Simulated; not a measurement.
# MoW: from a guess to a relaxed structure

The task: take a trial cell of MoW to zero force and stress.

Computed with an electronic-structure code (DFT PBE, scalar-relativistic, plane waves, PAW, unless a step's input says otherwise).

## (1) The structure to begin with

It takes space group F-43m (No. 216, cubic). Conventional cell: a = 5.416 Å, b = 5.416 Å, c = 5.416 Å, α = 90.00°, β = 90.00°, γ = 90.00°. Mo (site symmetry -43m) is surrounded by 4 W at 2.35 Å. W (site symmetry -43m) has 4 Mo at 2.35 Å in its first shell of neighbours.

As a file:

```cif
data_structure
_symmetry_space_group_name_H-M 'P 1'
_symmetry_Int_Tables_number 1
_cell_length_a 3.8294
_cell_length_b 3.8294
_cell_length_c 3.8294
_cell_angle_alpha 60.000
_cell_angle_beta 60.000
_cell_angle_gamma 60.000
_cell_volume 39.71
loop_
_atom_site_label
_atom_site_type_symbol
_atom_site_fract_x
_atom_site_fract_y
_atom_site_fract_z
_atom_site_occupancy
Mo1 Mo 0.00000 0.00000 0.00000 1
W1 W 0.25000 0.25000 0.25000 1
```

Recipe of the guess: species swapped into a database cell of CdTe (F-43m, No. 216), with Mo on the Cd sites and W on the Te sites. The dimensions are guesses.

## (2) Probe: one point on a coarse mesh

Input file input.yaml:

```yaml
crystal:
  lattice:
    - [0.0, 2.70777993, 2.70777993]
    - [2.70777993, 0.0, 2.70777993]
    - [2.70777993, 2.70777993, 0.0]
  atoms:
    - { symbol: Mo, position: [0.0, 0.0, 0.0] }
    - { symbol: W, position: [0.25, 0.25, 0.25] }
basis:
  ecutwfc: 420
kpoints:
  mp_grid: { grid: [6, 6, 6] }
hamiltonian:
  xc: pbe
scf:
  occupations: { method: gaussian, width: 0.1 }
  lower_state_search: "off"
output:
  forces: true
  stress: true
  eigenvalues: true
```

Run with:

```sh
$ dft run input.yaml --threads 1 --pin off --max-ram 2560MiB --backend cpu --events-out ev --progress --plain --runs-dir out
```

The session goes on with these runs: coarse relaxation; spin check on a coarse mesh; full relaxation.

What does the calculation give? Wanted: conventional cell; volume; energy over the elements; gap on the mesh.

As calculated:

| quantity | value |
| --- | --- |
| symmetry at the end (tolerance 0.05 Å) | space group F-43m (No. 216) |
| conventional cell | a = 5.754 Å, b = 5.754 Å, c = 5.754 Å, α = 90.00°, β = 90.00°, γ = 90.00° |
| volume | 23.81 Å³/atom |
| energy over the elements | +2.46 eV/atom |
| gap on the mesh | none (metal) |

The space group F-43m (No. 216) is kept, and the volume per atom grows by 19.9 % from the first guess. With a positive formation energy it can't be a ground state. No finished test with a distortion of lower symmetry is shown, so the end may be a saddle point. The runs treat W without spin-orbit coupling. Other magnetic orders were not searched.

Wall-clock times with 2 atoms in the input, where recorded: PBE single point (2 runs), 1.4 to 4.9 s each; PBE cell relaxation (2 runs), 6.6 to 43 s each. They ran on one thread of Arm Neoverse V2. The times give a sense of scale, and aren't a controlled comparison. The hosts were shared with other jobs. The program was a development build.
